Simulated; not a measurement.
TlBr built on the rocksalt prototype (r2SCAN geometry), in the program:

```
Tl Br
1.0
     0.00000    3.34072    3.34072
     3.34072    0.00000    3.34072
     3.34072    3.34072    0.00000
Tl Br
1 1
Direct
  0.00000 0.00000 0.00000
  0.50000 0.50000 0.50000
```

G0W0@PBE with 121 empty bands, a screening cutoff of 80 eV and a 4×4×4 mesh (PAW, contour deformation) gives 3.178 eV over the mesh points, from a PBE gap of 2.167 eV; it sums over 131 bands with 113 plane waves in the screening and a wave cutoff of 420 eV. G0W0 values are finite-basis, finite-mesh values. Spin-unpolarised throughout. Whether this structure exists isn't addressed.

(1) Estimate the gap with mesh 6×6×6.

(2) Estimate the gap with empty bands 515, screening cutoff 210 eV.

(3) Another run gave a Kohn-Sham gap of 2.167 eV and a G0W0 gap of 3.392 eV, summing over 290 bands with 283 plane waves in the screening and a wave cutoff of 420 eV. What was changed?

Results:

(1) 3.198 eV (+0.020 eV), from a Kohn-Sham gap of 2.168 eV.

(2) 3.479 eV (+0.301 eV), from a Kohn-Sham gap of 2.167 eV.

(3) Empty bands 280, screening cutoff 140 eV. The counts of bands and plane waves show that both rose or fell; the cutoff follows only within a few eV.

Spin-orbit coupling is left out; in compounds of Pb, Bi, Tl or Hg it can lower a gap by up to about 1 eV, split its edges or invert the bands.

With a shallow d shell on the cation, G0W0 converges slowly in bands and cutoff, so these values are in doubt.

Time and hardware: 4 timed runs behind this (inputs of 2 atoms) took 37 s to 6.7 min of wall time each, on 2 threads (processor not recorded). Launch command: `dft run input.yaml --threads 2 --pin off --max-ram 3686MiB --backend cpu --events-out ev --progress --plain --runs-dir out`. The program was a development build.
